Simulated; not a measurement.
# Sr2MnCoO6: settings compared

Launch command:

```bash
dft run input.yaml --threads 1 --pin off --max-ram 2560MiB --backend cpu --events-out ev --progress --plain --runs-dir out
```

input.yaml:

```yaml
crystal:
  lattice:
    - [0.0, 3.910584, 3.910584]
    - [3.910584, 0.0, 3.910584]
    - [3.910584, 3.910584, 0.0]
  atoms:
    - { symbol: Mn, position: [0.0, 0.0, 0.0] }
    - { symbol: O, position: [0.75, 0.25, 0.25] }
    - { symbol: O, position: [0.25, 0.75, 0.25] }
    - { symbol: O, position: [0.25, 0.75, 0.75] }
    - { symbol: O, position: [0.75, 0.25, 0.75] }
    - { symbol: O, position: [0.25, 0.25, 0.75] }
    - { symbol: O, position: [0.75, 0.75, 0.25] }
    - { symbol: Co, position: [0.5, 0.5, 0.5] }
    - { symbol: Sr, position: [0.25, 0.25, 0.25] }
    - { symbol: Sr, position: [0.75, 0.75, 0.75] }
  symmetry: { tolerance: 0.0003 }
kpoints:
  mp_grid: { grid: [4, 4, 4], shift: [0, 0, 0] }
magnetization:
  spin_polarized: false
scf:
  occupations: { method: methfessel_paxton, width: 0.2781 }
hamiltonian:
  pseudopotentials: { kind: paw }
  xc: pbe
basis:
  ecutwfc: 420
output:
  forces: true
  stress: true
  eigenvalues: true
```

Origin of the cell: a known structure type with other elements, at an estimated volume, so it need not be a known compound.

Output of this run (shortened):

```
Pseudopotentials: kind: paw
Pseudopotential: Mn, paw, valence charge 15, recommended cutoff 420 eV (normal), Mn.paw
Pseudopotential: O, paw, valence charge 6, recommended cutoff 420 eV (normal), O.paw
Pseudopotential: Co, paw, valence charge 17, recommended cutoff 420 eV (normal), Co.paw
Pseudopotential: Sr, paw, valence charge 10, recommended cutoff 420 eV (normal), Sr.paw
Functional definition: PBE
  exchange = pbe_x(kappa = kappa, mu = beta*pi^2/3)
  correlation = pbe_c(beta = beta)
Crystal: 10 atoms, lattice volume = 119.607 Å³
Basis set: ecut = 420 eV, 2277 PW (Γ), exchange–correlation on 80×80×80 points (8 copies of the dense FFT grid, shifted against one another)
Bands: 54, of which v1, the nominal top of the filled ones, is band 44 counted from 1 (43 counted from 0)
Symmetry: 48 space group operations
[… 10 lines left out …]
Initial density: superposition of atomic densities (neutral atoms: chi_scale 0, normalization atom), corrected by the library's trained network
Functional: x = pbe(κ = 0.804, μ = 0.219515), c = pbe(β = 0.066725)
SCF iter   1: F=—  HF=-19521.343092 eV  Δρ=1.14e-2  dr2=7.84e-2
SCF iter   2: F=—  HF=-19521.340154 eV  S|Δr|=    0.00e0  Δρ=5.63e-3  dr2=1.78e-2  defer=1
SCF iter   3: F=—  HF=-19521.338685 eV  S|Δr|=    0.00e0  Δρ=9.98e-4  dr2=7.85e-4  defer=1
SCF iter   4: F=—  HF=-19521.338571 eV  S|Δr|=    0.00e0  Δρ=3.84e-4  dr2=1.72e-4  defer=1
SCF iter   5: F=—  HF=-19521.338574 eV  S|Δr|=    0.00e0  Δρ=8.84e-5  dr2=1.02e-5  defer=1
SCF iter   6: F=—  HF=-19521.338566 eV  S|Δr|=    0.00e0  Δρ=3.14e-5  dr2=2.08e-6  defer=1
SCF iter   7: F=—  HF=-19521.338566 eV  S|Δr|=    0.00e0  Δρ=1.05e-5  dr2=3.13e-7  defer=1
SCF iter   8: F=-19521.338566 eV  HF=-19521.338566 eV  S|Δr|=    0.00e0  Δρ=3.17e-6  dr2=1.47e-8
SCF 1 converged in 8 iterations: F = -19521.338566 eV  dr2 = 1.47e-8
SCF converged after 8 iterations
Stability not checked: this state was not tested for a lower state beside it, because cold or Methfessel-Paxton smearing, or corrected tetrahedra, fill the levels in a way that the test cannot read (fill_not_monotonic; […]
Free energy (F): -19521.338566 eV
Harris-Foulkes:  -19521.338566 eV  (|F-HF|=1.15e-8)
Internal energy: -19521.283728 eV  (E = F + TS)
E sigma→0 (E₀):  -19521.324857 eV
Entropy (-TS):   -0.054839 eV (-5.484 meV/atom)
Fermi energy:    9.954434 eV
--- Per-component energies (eV) ---
  E_band       = -772.105212
  E_kinetic    = 2279.567345
  E_local      = -9349.580532  (includes V_loc(G=0)·N_el)
  E_nonlocal   = 1376.663115
  E_hartree    = 3606.782151
  E_xc         = -1059.627214
  E_vxc        = -1236.552569  (∫ρ·V_xc dr)
  E_paw        = -9137.093767  (= ΣΔE_a)
  E_vpaw       = -1055.782081  (= ΣTr[D̂ρ^β])
  E_aug_tail   = 0.014472  (compensation charges beyond the density's cutoff)
  E_ewald      = -7238.009297
  E_smearing   = -0.054839  (= −TS)
  Σ components = -19521.338566   (vs F -19521.338566, Δ=0.00e0)
--- Forces (eV/Å), atoms counted from 1 ---
  atom   1  Mn    -0.000000     0.000000    -0.000000
  atom   2  O     -0.560126    -0.000000    -0.000000
[… 3 lines left out …]
  atom   6  O      0.000000     0.000000    -0.560126
  atom   7  O     -0.000000    -0.000000     0.560126
  atom   8  Co     0.000000    -0.000000    -0.000000
  atom   9  Sr     0.000000     0.000000    -0.000000
  atom  10  Sr     0.000000    -0.000000     0.000000
  max |Σ_I F_I| component: 3.30e-16 eV/Å
--- Stress (GPa, compression-positive) ---
      -12.253918       0.000000       0.000000
       -0.000000     -12.253918      -0.000000
       -0.000000       0.000000     -12.253918
  P = ⅓ Tr σ = -12.2539 GPa (-122.539 kbar)
```

The same input was run again with these changes:

1. `scf.lower_state_search` default → light; `scf.algorithm` default → density_mixing
2. `total_charge` default → 1; `scf.initial_density.chi_scale` default → 0.0; `hamiltonian.xc` pbe → revpbe
3. `basis.ecutrho_ratio` default → 12
4. `scf.lower_state_search` default → standard

```tsv
run	end	SCF iterations	P (GPa)	max force component (eV/Å)	moment (μB)	ΔE(σ→0) (meV/atom)
base	converged	8	-12.25	0.560	–	0
1	converged	8	-12.25	0.560	–	0.00
2	converged	13	–	0.687	–	–
3	converged	8	-12.25	0.560	–	0.00
4	converged	8	-12.25	0.560	–	0.00
```

Energies are compared only where functional, datasets, charge and starting cell are the same.

Caveats of the base run: no spin polarisation, so a magnetic state may lie lower; the k mesh is coarse if the cell is a metal; wide smearing.

Run 2: charged cell with a uniform background, whose pressure depends on convention; forces of this functional can be a tenth off on datasets made under PBE.

The base run ran for 4.1 s on 1 thread of Intel(R) Xeon(R) Platinum 8259CL CPU @ 2.50GHz (Skylake/Cascade Lake), with other jobs on the host, peak memory 0.54 GiB, from the program's own first density.
